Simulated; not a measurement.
## What a trial cell of GaAs2 relaxes into

All numbers below come from DFT PBE, scalar-relativistic, plane waves, PAW. Cutoff 420 eV, Gaussian smearing, Γ-centred meshes. Cell and atoms relax first on a coarse mesh, the cell is then made exact in the group found at 0.06 to 0.08 Å, and last on a converged mesh; the steps can't lower the symmetry of their start. No spin polarisation.

A trial structure of GaAs2 was built thus: species swapped into a database cell of CaGe2 (P-3m1, No. 164), with Ga on the Ca sites and As on the Ge sites. The dimensions are guesses.

```
CELL_PARAMETERS angstrom
4.09341 0.00000 0.00000
-2.04671 3.54500 0.00000
0.00000 0.00000 5.03568
ATOMIC_POSITIONS crystal
Ga 0.00000 0.00000 0.00000
As 0.66667 0.33333 0.60389
As 0.33333 0.66667 0.39611
```

Energies over the elements count from the elements' standard structures at the same level, with no fitted energy shifts.

Question: What does it relax into?

Answer: The symmetry stays P-3m1 (No. 164). The end has the cadmium iodide type. The volume per atom shrinks by 17.3 %, from 24.4 to 20.2 Å³. The shortest distance goes from 2.58 Å (As–As) to 2.71 Å (As–As). Conventional cell: a = 3.806 Å, c = 4.819 Å. Ga has 6 As at 2.73 Å; around As lie 3 As at 2.71 Å and 3 Ga at 2.73 Å.

Space group P-3m1 (No. 164). a = 3.806 Å, b = 3.806 Å, c = 4.819 Å, α = 90.00°, β = 90.00°, γ = 120.00°
```json
{"atom": "Ga", "site": "1a", "symmetry": "-3m.", "x": "0.0000", "y": "0.0000", "z": "0.0000"}
{"atom": "As", "site": "2d", "symmetry": "3m.", "x": "0.6667", "y": "0.3333", "z": "0.6641"}
```

Question: How does it come out in energy, and is it a metal?

Answer: The formation energy is +0.05 eV/atom. The gap on the 12×12×8 mesh of the 3-atom cell is 0 eV (a metal).

A positive value: parting into the elements would lower its energy.

The last run used Gaussian smearing of 0.10 eV. An odd number of electrons in the primitive cell allows no gap without spin; a larger cell or a magnetic state could open one. The cell is a metal run without spin; a magnetic state may lie lower. The reference form of As is held partly by dispersion forces, which this level lacks. Symmetry constrained the relaxation, so the result can be a saddle point. Another cell of the same search, in P-3m1, lies 92 meV/atom lower, so this cell isn't the stable form at this level.

Cost: 3 of the runs behind this (PBE cell relaxation; inputs of 3 to 6 atoms) took 15 s to 3.2 min of wall time each, on one thread of Intel Xeon Platinum 8488C (Sapphire Rapids). Launch command: `dft run input.yaml --threads 1 --pin off --max-ram 2560MiB --backend cpu --events-out ev --progress --plain --runs-dir out`. The hosts were shared, and the program was a development build.
